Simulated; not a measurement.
**Calculated with an electronic-structure code: HfCo, single run**

input.yaml:

```yaml
crystal:
  lattice:
    - [3.313804, 0.0, 0.0]
    - [0.0, 3.313804, 0.0]
    - [0.0, 0.0, 3.313804]
  atoms:
    - { symbol: Co, position: [0.0, 0.0, 0.0] }
    - { symbol: Hf, position: [0.5, 0.5, 0.5] }
  symmetry: { tolerance: 0.0003 }
kpoints:
  mp_grid: { grid: [5, 5, 5], shift: [0, 0, 0] }
magnetization:
  spin_polarized: false
scf:
  occupations: { method: fermi_dirac }
  n_extra_bands: 4
  eigensolver: { kind: davidson }
hamiltonian:
  pseudopotentials: { kind: paw }
  xc: pbe
basis:
  ecutwfc: 420
  precision: f64
output:
  forces: true
  stress: true
  eigenvalues: true
accuracy: high
```

The command:

```bash
dft run input.yaml --threads 1 --pin off --max-ram 2560MiB --backend cpu --events-out ev --progress --plain --runs-dir out
```

Origin of the cell: a known structure type with other elements, at an estimated volume, so it need not be a known compound.

The smearing width isn't typed, so it takes its default of 0.1 eV.

Output (shortened):

```
SCF iter   1: F=—  HF=-20847.918896 eV  Δρ=2.02e-3  dr2=7.45e-4
SCF iter   2: F=—  HF=-20847.919289 eV  Δρ=1.23e-3  dr2=3.73e-4
SCF iter   3: F=—  HF=-20847.919263 eV  Δρ=2.98e-4  dr2=4.26e-5
SCF iter   4: F=—  HF=-20847.919268 eV  Δρ=1.57e-4  dr2=7.48e-6
SCF iter   5: F=—  HF=-20847.919266 eV  Δρ=3.77e-5  dr2=2.86e-7
SCF iter   6: F=—  HF=-20847.919266 eV  Δρ=2.30e-5  dr2=1.09e-7
SCF iter   7: F=-20847.919266 eV  HF=-20847.919266 eV  Δρ=1.27e-5  dr2=2.56e-8
SCF iter   8: F=—  HF=-20847.919266 eV  Δρ=4.38e-6  dr2=2.67e-9
SCF iter   9: F=—  HF=-20847.919266 eV  Δρ=6.08e-7  dr2=1.26e-10
SCF iter  10: F=-20847.919266 eV  HF=-20847.919266 eV  Δρ=2.34e-7  dr2=2.43e-11
SCF 1 converged in 10 iterations: F = -20847.919266 eV  dr2 = 2.43e-11
SCF converged after 10 iterations
Free energy (F): -20847.919266 eV
Harris-Foulkes:  -20847.919266 eV  (|F-HF|=7.28e-12)
Internal energy: -20847.800484 eV  (E = F + TS)
E sigma→0 (E₀):  -20847.859875 eV
Entropy (-TS):   -0.118783 eV (-59.391 meV/atom)
Fermi energy:    17.552282 eV
--- Per-component energies (eV) ---
  E_band       = -289.826116
  E_kinetic    = 871.801847
  E_local      = -8245.973972  (includes V_loc(G=0)·N_el)
  E_nonlocal   = -789.157412
  E_hartree    = 3704.211026
  E_xc         = -456.372022
  E_vxc        = -467.667622  (∫ρ·V_xc dr)
  E_paw        = -8443.305216  (= ΣΔE_a)
  E_vpaw       = 932.748613  (= ΣTr[D̂ρ^β])
  E_aug_tail   = 0.000031  (compensation charges beyond the density's cutoff)
  E_ewald      = -7489.004766
  E_smearing   = -0.118783  (= −TS)
  Σ components = -20847.919266   (vs F -20847.919266, Δ=0.00e0)
--- Forces (eV/Å), atoms counted from 1 ---
  atom   1  Co    -0.000000     0.000000     0.000000
  atom   2  Hf     0.000000    -0.000000     0.000000
  max |Σ_I F_I| component: 0.0 eV/Å
--- Stress (GPa, compression-positive) ---
      -17.828338      -0.000000       0.000000
        0.000000     -17.828338       0.000000
        0.000000       0.000000     -17.828338
  P = ⅓ Tr σ = -17.8283 GPa (-178.283 kbar)
```

Caveats: no spin polarisation, so a magnetic state may lie lower; no spin-orbit coupling, though heavy elements are present; the k mesh is coarse if the cell is a metal.

Time: 1.7 s on 1 thread of Intel(R) Xeon(R) Platinum 8259CL CPU @ 2.50GHz (Skylake/Cascade Lake), with other jobs on the host, peak memory 0.36 GiB, from the program's own first density.
